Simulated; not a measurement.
# LaNi2Si2 (ThCr2Si2 type): equation of state

An exercise on one series of results from a longer session: the logs are not shown, and one member is left open.

Computed with an electronic-structure code (DFT r²SCAN, scalar-relativistic, plane waves, PAW, unless a step's input says otherwise).

1 further run of the same task is left out (it didn't finish).

## Starting point

It takes space group I4/mmm (No. 139, tetragonal). Conventional cell: a = 4.099 Å, b = 4.099 Å, c = 9.686 Å, α = 90.00°, β = 90.00°, γ = 90.00°. La (site symmetry 4/mmm) has 8 Ni at 3.17 Å and 10 Si at 3.18 to 3.53 Å as nearest neighbours. Around Ni (site symmetry -4m2) lie 4 Si at 2.33 Å. Si (site symmetry 4mm) has 4 Ni at 2.33 Å and 1 Si at 2.62 Å and 4 La at 3.18 Å as nearest neighbours.

As a file:

```cif
data_structure
_symmetry_space_group_name_H-M 'I4/mmm'
_symmetry_Int_Tables_number 139
_cell_length_a 4.0993
_cell_length_b 4.0993
_cell_length_c 9.6859
_cell_angle_alpha 90.000
_cell_angle_beta 90.000
_cell_angle_gamma 90.000
_cell_volume 162.76
loop_
_atom_site_label
_atom_site_type_symbol
_atom_site_symmetry_multiplicity
_atom_site_Wyckoff_symbol
_atom_site_fract_x
_atom_site_fract_y
_atom_site_fract_z
_atom_site_occupancy
La1 La 2 a 0.00000 0.00000 0.00000 1
Ni1 Ni 4 d 0.00000 0.50000 0.25000 1
Si1 Si 4 e 0.00000 0.00000 0.36471 1
```

An earlier run at r²SCAN left this cell at 16.276 Å³/atom and 0.02 GPa (10×10×10 mesh).

Volume factors to run: 0.980, 1.020, 0.960, 1.040, 1.070.

The first run:

File input.yaml:

```yaml
crystal:
  lattice:
    - [-2.0358858447, 2.0358858447, 4.8104294895]
    - [2.0358858447, -2.0358858447, 4.8104294895]
    - [2.0358858447, 2.0358858447, -4.8104294895]
  atoms:
    - { symbol: La, position: [0.0, 0.0, 0.0] }
    - { symbol: Ni, position: [0.75, 0.25, 0.5], spin: 0.05 }
    - { symbol: Ni, position: [0.25, 0.75, 0.5], spin: 0.05 }
    - { symbol: Si, position: [0.3647068859, 0.3647068859, 0.0] }
    - { symbol: Si, position: [0.6352931141, 0.6352931141, 0.0] }
basis:
  ecutwfc: 500
  ecutrho_ratio: 4
kpoints:
  mp_grid: { grid: [10, 10, 10] }
hamiltonian:
  xc: r2scan
scf:
  occupations: { method: gaussian, width: 0.05 }
output:
  forces: true
  stress: true
  eigenvalues: true
  populations: true
magnetization:
  spin_polarized: true
relax:
  f_tol: 0.01
  max_steps: 40
  cell: { stress_tol: 0.1, fix: [volume] }
```

Launch:

```sh
> dft run input.yaml --threads 4 --pin off --max-ram 8192MiB --backend cpu --events-out ev --progress --plain --runs-dir out
```

Steps of the session up to this table: Volume × 0.980; Volume × 1.020; Volume × 0.960; Volume × 1.040; Volume × 1.070.

One table of the session follows, with a row left open; its other results are not shown here.

| volume (Å³/atom) | energy (meV/atom) | pressure (GPa) |
| --- | --- | --- |
| 15.625 | 10.75 | 5.52 |
| 15.951 | 2.58 | 2.58 |
| 16.276 | 0.00 | 0.02 |
| 16.602 | 2.35 | -2.27 |
| 16.927 | ? | ? |
| 17.416 | 25.39 | -6.49 |

Estimate the missing values for volume (Å³/atom) = 16.927.

Worked estimate for «energy (meV/atom)». A straight line through the neighbours (16.602, 2.35) and (17.416, 25.39) gives 2.35 + (25.39 − 2.35) × (16.927 − 16.602) / (17.416 − 16.602) = 11.55; a parabola fitted to 3 rows on both sides gives 8.61.

The run gave: energy (meV/atom): 8.99; pressure (GPa): -4.21. In «energy (meV/atom)» the line misses by +2.56 and the parabola by -0.38.

volume (Å³/atom), energy (meV/atom) and a bar:
```
    15.63       10.7 #############
    15.95        2.6 ###
    16.28        0.0 
    16.60        2.4 ###
    16.93        9.0 ###########
    17.42       25.4 ##############################
```

Limits of these values: Warnings in the runs' records: seeded moment not kept, stability check not made.

Timing: 6 of the runs behind this (inputs of 5 atoms) took 83 s to 2 min of wall time each (median 1.8 min), on 4 threads of Arm Neoverse V2. The hosts were shared with other jobs. The program was a development build.
